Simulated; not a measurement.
The elements of this relaxed trial crystal are hidden behind letters.

```
lattice vectors (Å)
  -1.8993    1.8993    8.0697
   1.8993   -1.8993    8.0697
   1.8993    1.8993   -8.0697
fractional positions
X 0.8341 0.8341 0.0000
X 0.1659 0.1659 0.0000
Z 0.9146 0.4146 0.5000
Z 0.5854 0.0854 0.5000
Z 0.2500 0.7500 0.5000
Z 0.0854 0.5854 0.5000
Z 0.7500 0.2500 0.5000
Z 0.4146 0.9146 0.5000
Q 0.5000 0.5000 0.0000
```

The calculation used an electronic-structure code, DFT PBE, scalar-relativistic, plane waves, PAW. Settings of the last relaxation (9-atom cell): 420 eV, 14×14×14 k points, Gaussian smearing of 0.10 eV, no spin polarisation.

- Space group: I4/mmm (No. 139)
- Conventional cell: a = 3.799 Å, c = 16.139 Å
- Volume per atom: 12.94 Å³
- Density: 4.92 g/cm³
- Formation energy: −0.46 eV/atom
- Gap on the 14×14×14 mesh of the 9-atom cell: 0 eV (a metal)

Energies are uncorrected and count from the elements' standard states at the same level.

**Question.** X is a d-block element of period 4, Z is a p-block element of period 3 and Q is a d-block element of period 4. Which elements are they?

**Answer.** X = Co, Z = Si, Q = Ni, so the formula is Co2Si6Ni. Density times volume gives a mean mass of 4.92 × 12.94/1.6605 = 38.3 u per atom, and this set has 38.3 u. Co is surrounded by 8 Si at 2.30–2.33 Å; Si on a site of symmetry 2mm is surrounded by 2 Co at 2.30 Å, 2 Ni at 2.35 Å and 6 Si at 2.66–2.76 Å; Ni is surrounded by 8 Si at 2.35 Å; 1 more site not described. Other sets within the hints have nearly the same mass, so mass alone doesn't settle it; this one was computed.

Trial moments died out on the coarse mesh, so the last step has no spin; another magnetic start might hold. A later test with randomly moved atoms came back to the same energy, though modes that don't fit the test's cell weren't probed.

Wall time of the runs with 9 atoms in the input, where recorded: PBE single point, 18 s; PBE cell relaxation (2 runs), 47 s to 1.9 min each. They ran on 4 threads of Intel Xeon at 2.7 GHz. Launch command: `dft run input.yaml --threads 4 --pin off --max-ram 8192MiB --backend cpu --events-out ev --progress --plain --runs-dir out`. This isn't a like-for-like benchmark. The hosts were shared, so the times are rough. The program was a development build.
